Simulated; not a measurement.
input.yaml

```yaml
crystal:
  lattice:
    - [14.0, 0.0, 0.0]
    - [0.0, 14.4, 0.0]
    - [0.0, 0.0, 14.8]
  atoms:
    - { symbol: Cr, position: [0.5, 0.5, 0.5], spin: 4.0 }
  symmetry: { detect: false, time_reversal: true }
hamiltonian:
  xc: r2scan
  pseudopotentials:
    kind: paw
    paw:
      Cr: "pseudopotentials/Cr.paw"
basis:
  ecutwfc: 500
  fft_grid_basis: typed
kpoints:
  mp_grid: { grid: [1, 1, 1], shift: [0, 0, 0] }
magnetization:
  spin_polarized: true
scf:
  occupations: { method: fermi_dirac, width: 0.01 }
```

Output

```
Engine: dft, x86_64-unknown-linux-gnu
Pseudopotentials: kind: paw
Pseudopotential: Cr, paw, valence charge 14, recommended cutoff 500 eV (meta_gga) 
Functional definition: r2SCAN
  parameter k0 = 0.174
  parameter k1 = 0.065
  parameter a1 = 4.9479
  exchange = r2scan_x(k0 = k0, k1 = k1, a1 = a1)
  correlation = r2scan_c
Crystal: 1 atoms, lattice volume = 2983.680 Å³
Basis set: ecut = 500 eV, 75747 PW (Γ), exchange–correlation on 432×432×432 points (64 copies of the dense FFT grid, shifted against one another)
Bands: 13, of which v1, the nominal top of the filled ones, is band 7 counted from 1 (6 counted from 0)
Symmetry: 1 space group operations
k-points: 1
Non-local potential: Cr, projectors of the file, l = 0: 3, l = 1: 2, l = 2: 3, l = 3: 1
PAW form: soft (Blöchl's): semilocal exchange-correlation on the pseudo side does not see the compensation charge
PAW frozen core: Cr, regenerated for the run's functional (the file was generated under x = pbe(κ = 0.804, μ = 0.2195149727645171), c = pbe(β = 0.06672455060314922))
PAW one-centre angular grid: Cr, 590 points (default); XC on 160 Gauss nodes
Initial density: superposition of atomic densities (neutral atoms: chi_scale 0, normalization atom)
Starting moments: Σ|m| = 4 μB on 1 of 1 site
Initial wavefunctions: pseudopotential atomic-orbital guess
Functional: x = r2scan, c = r2scan; τ floored in thin density (d = 2e-4 eV/Å³)
iter 1 solved again at ethr=2.56e-3 eV; its pass at ethr=3.10e-3 eV (dr2=3.59e-1 eV) is discarded
SCF iter   1: F=—  HF=-3377.857314 eV  |F-HF|=—  |Δ(HF+E_count)|=         —  Δρ=8.31e-3 (↑8.31e-3 ↓5.74e-3)  dr2=2.38e-1  dr2_τ=3.88e-2  dr2_m=1.34e0  M=6.000 μB ∫|m|=6.005 μB  β_m=0.60  ethr=2.56e-3  ⟨swp⟩=1.5  Hψ=225  notcnv=0
Mixer restart at iter 1: flushing history
spin=Collinear: Resta preconditioning applied to the charge; magnetization (m = ρ↑ − ρ↓) channel mixes plain (no charge-response kernel on spin).
SCF iter   2: F=—  HF=-3378.911567 eV  |F-HF|=—  |Δ(HF+E_count)|=         —  Δρ=2.82e-3 (↑2.82e-3 ↓2.09e-3)  dr2=5.05e-2  dr2_τ=3.40e-3  dr2_m=1.63e-1  M=6.000 μB ∫|m|=6.005 μB  β_m=1.00  ethr=1.70e-3  ⟨swp⟩=4.0  Hψ=101  notcnv=0  defer=3
SCF iter   3: F=—  HF=-3379.150422 eV  |F-HF|=—  |Δ(HF+E_count)|=   2.39e-1  Δρ=4.31e-4 (↑4.31e-4 ↓3.58e-4)  dr2=1.32e-2  dr2_τ=1.41e-4  dr2_m=2.78e-3  M=6.000 μB ∫|m|=6.005 μB  β_m=1.00  ethr=3.61e-4  ⟨swp⟩=4.5  Hψ=64  notcnv=0  defer=4  κ⁻¹=1.0e0(r=1)
SCF iter   4: F=—  HF=-3379.192638 eV  |F-HF|=—  |Δ(HF+E_count)|=   4.22e-2  Δρ=1.69e-4 (↑1.66e-4 ↓1.69e-4)  dr2=6.40e-3  dr2_τ=8.08e-5  dr2_m=3.28e-5  M=6.000 μB ∫|m|=6.005 μB  β_m=1.00  ethr=9.42e-5  ⟨swp⟩=2.5  Hψ=51  notcnv=0  defer=4  κ⁻¹=1.2e-2(r=2)
SCF iter   5: F=—  HF=-3379.221055 eV  |F-HF|=—  |Δ(HF+E_count)|=   2.84e-2  Δρ=1.03e-4 (↑6.73e-5 ↓1.03e-4)  dr2=6.08e-4  dr2_τ=1.73e-5  dr2_m=1.51e-4  M=6.000 μB ∫|m|=6.005 μB  β_m=1.00  ethr=4.57e-5  ⟨swp⟩=4.0  Hψ=63  notcnv=0  defer=4  κ⁻¹=1.9e-3(r=3)
SCF iter   6: F=—  HF=-3379.225734 eV  |F-HF|=—  |Δ(HF+E_count)|=   4.68e-3  Δρ=1.27e-5 (↑1.27e-5 ↓7.38e-6)  dr2=1.05e-5  dr2_τ=4.25e-7  dr2_m=1.42e-6  M=6.000 μB ∫|m|=6.005 μB  β_m=1.00  ethr=4.34e-6  ⟨swp⟩=5.5  Hψ=96  notcnv=0  defer=2  κ⁻¹=2.6e-5(r=4)
SCF iter   7: F=—  HF=-3379.226195 eV  |F-HF|=—  |Δ(HF+E_count)|=   4.62e-4  Δρ=8.60e-6 (↑8.60e-6 ↓4.91e-6)  dr2=6.81e-6  dr2_τ=1.84e-7  dr2_m=1.99e-7  M=6.000 μB ∫|m|=6.005 μB  β_m=1.00  ethr=7.48e-8  ⟨swp⟩=4.0  Hψ=77  notcnv=0  defer=2  κ⁻¹=1.0e-5(r=5)
SCF iter   8: F=—  HF=-3379.226755 eV  |F-HF|=—  |Δ(HF+E_count)|=   5.60e-4  Δρ=4.73e-6 (↑4.34e-6 ↓4.73e-6)  dr2=2.59e-6  dr2_τ=6.91e-8  dr2_m=1.75e-8  M=6.000 μB ∫|m|=6.005 μB  β_m=1.00  ethr=4.86e-8  ⟨swp⟩=4.5  Hψ=75  notcnv=0  defer=2  κ⁻¹=3.9e-6(r=6)
SCF iter   9: F=—  HF=-3379.227034 eV  |F-HF|=—  |Δ(HF+E_count)|=   2.79e-4  Δρ=2.93e-6 (↑2.93e-6 ↓1.93e-6)  dr2=4.85e-7  dr2_τ=1.73e-8  dr2_m=8.37e-8  M=6.000 μB ∫|m|=6.005 μB  β_m=1.00  ethr=1.85e-8  ⟨swp⟩=5.0  Hψ=87  notcnv=0  defer=2  κ⁻¹=2.7e-7(r=7)
SCF iter  10: F=—  HF=-3379.227037 eV  |F-HF|=—  |Δ(HF+E_count)|=   3.03e-6  Δρ=1.19e-6 (↑1.19e-6 ↓1.09e-6)  dr2=5.30e-8  dr2_τ=7.57e-9  dr2_m=2.72e-9  M=6.000 μB ∫|m|=6.005 μB  β_m=1.00  ethr=3.47e-9  ⟨swp⟩=2.5  Hψ=51  notcnv=0  defer=2  κ⁻¹=3.9e-8(r=8)
SCF iter  11: F=—  HF=-3379.227049 eV  |F-HF|=—  |Δ(HF+E_count)|=   1.19e-5  Δρ=1.97e-6 (↑1.97e-6 ↓4.24e-7)  dr2=1.97e-7  dr2_τ=1.42e-9  dr2_m=1.88e-8  M=6.000 μB ∫|m|=6.005 μB  β_m=1.00  ethr=3.79e-10  ⟨swp⟩=4.5  Hψ=87  notcnv=0  defer=2  κ⁻¹=1.1e-6(r=8)
iter 12 met the thresholds in force, and the SCF goes on: an eigenvalue changes by 165.66 meV, over its tolerance of 10.00 meV (output.eigenvalues, Limitations)
SCF iter  12: F=-3379.227052 eV  HF=-3379.227050 eV  |F-HF|=1.23e-6  |Δ(HF+E_count)|=   1.29e-6  Δρ=5.60e-7 (↑5.60e-7 ↓1.51e-7)  dr2=1.42e-8  dr2_τ=1.52e-10  dr2_m=1.60e-9  M=6.000 μB ∫|m|=6.005 μB  β_m=1.00  ethr=3.79e-10  ⟨swp⟩=1.0  Hψ=86  notcnv=0  κ⁻¹=4.1e-7(r=8)
iter 13 met the thresholds in force, and the SCF goes on: an eigenvalue changes by 30.74 meV, over its tolerance of 10.00 meV (output.eigenvalues, Limitations)
SCF iter  13: F=-3379.227052 eV  HF=-3379.227052 eV  |F-HF|=5.34e-8  |Δ(HF+E_count)|=   1.20e-6  Δρ=3.10e-8 (↑3.10e-8 ↓2.87e-8)  dr2=3.20e-11  dr2_τ=6.40e-12  dr2_m=1.88e-12  M=6.000 μB ∫|m|=6.005 μB  β_m=1.00  ethr=1.02e-10  ⟨swp⟩=1.0  Hψ=108  notcnv=0
Mixer restart at iter 13: flushing history
SCF iter  14: F=-3379.227052 eV  HF=-3379.227052 eV  |F-HF|=4.09e-12  |Δ(HF+E_count)|=   5.37e-8  Δρ=1.47e-8 (↑9.45e-9 ↓1.47e-8)  dr2=1.39e-11  dr2_τ=2.30e-13  dr2_m=2.13e-12  M=6.000 μB ∫|m|=6.005 μB  ethr=1.00e-12  ⟨swp⟩=1.0  Hψ=99  notcnv=0
SCF 1 converged in 14 iterations: F = -3379.227052 eV  dr2 = 1.39e-11
this state was not tested for a lower state beside it, because the mixer in use, unlike msr1, does not test its closes by its own steps (another_mixer; see scf.mixing.algorithm and scf.lower_state_search)
SCF converged after 14 iterations
an eigenvalue changed by more than its tolerance at an iteration that met the thresholds in force, so the SCF went on 2 times, its first undamped step at iteration 13: the last check found none over its tolerance
Magnetization: 6.0000 μB (10.0000 up, 4.0000 down)
Absolute magnetization: 6.0048 μB (∫|ρ↑−ρ↓|, with the PAW one-centre terms)
Spin contamination: 0.0001 ħ² per cell (⟨S²⟩ above its minimum at these occupations)
Per-site moments (μB) at R_I (Å): [(5.999930604552, 5.775)]
Free energy (F): -3379.227052 eV
Harris-Foulkes:  -3379.227052 eV  (|F-HF|=4.09e-12)
Internal energy: -3379.227052 eV  (E = F + TS)
E sigma→0 (E₀):  -3379.227052 eV
Fermi energy:    -2.361026 eV
--- Per-component energies (eV) ---
  E_band       = -443.730816
  E_kinetic    = 345.747781
  E_local      = -3950.636393  (includes V_loc(G=0)·N_el)
  E_nonlocal   = 93.881990
  E_hartree    = 1758.039703
  E_xc         = -132.432697
  E_vxc        = -195.792387  (∫ρ·V_xc dr)
  E_paw        = -1215.653643  (= ΣΔE_a)
  E_vpaw       = -267.994552  (= ΣTr[D̂ρ^β])
  E_aug_tail   = 0.000231  (compensation charges beyond the density's cutoff)
  E_vtau       = 14.983039  (kinetic-family band-sum trace: ∫τ·v_τ [+ j·A + Jᵃ·Aᵃ] dr)
  E_ewald      = -277.901696
  E_core_change = -0.272327  (= ΣΔE_core)
  E_smearing   = -0.000000  (= −TS)
  E_closure    = -0.000000  (closes the sum)
  Σ components = -3379.227052   (vs F -3379.227052, Δ=0.00e0)
--- Band table (eV) ---
  k-point 0 ↑: bands = ["-77.6428", "-47.9278", "-47.9278", "-47.9278", "-4.6150", "-3.7729", "-3.7729", "-3.7729", "-3.7729", "-3.7729", "-0.9552", "-0.9543", "-0.9532"]
  k-point 0 ↓: bands = ["-72.0385", "-42.2622", "-42.2622", "-42.2622", "-0.6864", "0.2477", "0.6452", "0.6733", "0.7040", "0.7939", "0.8391", "1.1584", "1.2315"]
```

The run behind this needed 3.6 min (wall time) on 2 threads (processor not recorded). The program was a development build.
